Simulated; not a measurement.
**Two states of FeAgO₂**

```
Fe O Ag
1.0
    12.47657    0.00000    0.00000
    -0.32928   -2.99479    0.00000
     0.00000    0.00000   22.60728
Fe O Ag
6 12 6
Cartesian
  11.8421 -1.3042 2.1620
  11.0798 -2.7316 4.5672
  10.6723 -1.2190 6.9743
  5.9469 -0.5037 0.9217
  5.1956 -2.0326 3.3926
  4.8383 -0.4823 5.8437
  0.7779 -1.4249 0.7402
  -0.1263 -2.9020 3.1051
  12.0944 -1.4213 5.5630
  6.9827 -2.2087 0.2516
  6.5263 -0.6641 2.7668
  5.8393 -2.1346 5.2124
  4.5767 -1.8473 1.5164
  4.2395 -0.3693 3.9650
  3.4536 -1.8814 6.3981
  10.8535 -2.6353 1.0498
  10.4180 -1.1168 3.5774
  9.6779 -2.6677 6.0136
  2.6777 -1.7176 1.0706
  2.2718 -0.2006 3.5553
  1.5203 -1.5723 5.9594
  8.9837 -2.4138 0.7523
  8.5156 -0.9103 3.1360
  7.8465 -2.3779 5.6100
```

Method: PBE, with U_eff = 4.84 eV on Fe d (all-electron-ortho-atomic projectors); PAW, plane waves to 420 eV, 2×6×1 (shifted by 0, 0.5, 0 steps) mesh, fermi-dirac occupations (width 0.1 eV), atoms fixed.

State A: Fe1 up, Fe2 down, Fe3 up, Fe4 up, Fe5 up, Fe6 up, O7 down, O11 up, O14 up (collinear spin). State B: Fe1 up, Fe2 down, Fe3 up, Fe4 down, Fe5 up, Fe6 down, O7 down (collinear spin).

Task: Which state is lower, and how do they differ?

Result: State B is lower by 2.4 meV an atom at zero smearing. So small a gap isn't resolved on this mesh where a state is a metal.

```
state  free energy (meV/atom)  largest moment in a small sphere (μB)  net moment (μB/cell)           gap on mesh (eV)  pressure (GPa)  largest force (eV/Å)
    A                     2.6                                   3.87                 18.09  0.08 (under the smearing)             4.7                  4.57
    B                     0.0                                   3.83                  1.77  0.07 (under the smearing)             4.6                  4.54
```

Origin: a slab in vacuum, so it need not be a known compound. Caveats: the exchange-correlation potential is rough where the density is thin; another magnetic order, which this cell may not hold, can open a gap; the k mesh is coarse if the cell is a metal; atoms or cell far from equilibrium; stress is the mean over slab and vacuum.

Run times: of two timed runs behind this (inputs of 24 atoms), the shorter took 3.6 min of wall time and the longer 3.8 min, on 4 threads (processor not recorded). The program was a development build.
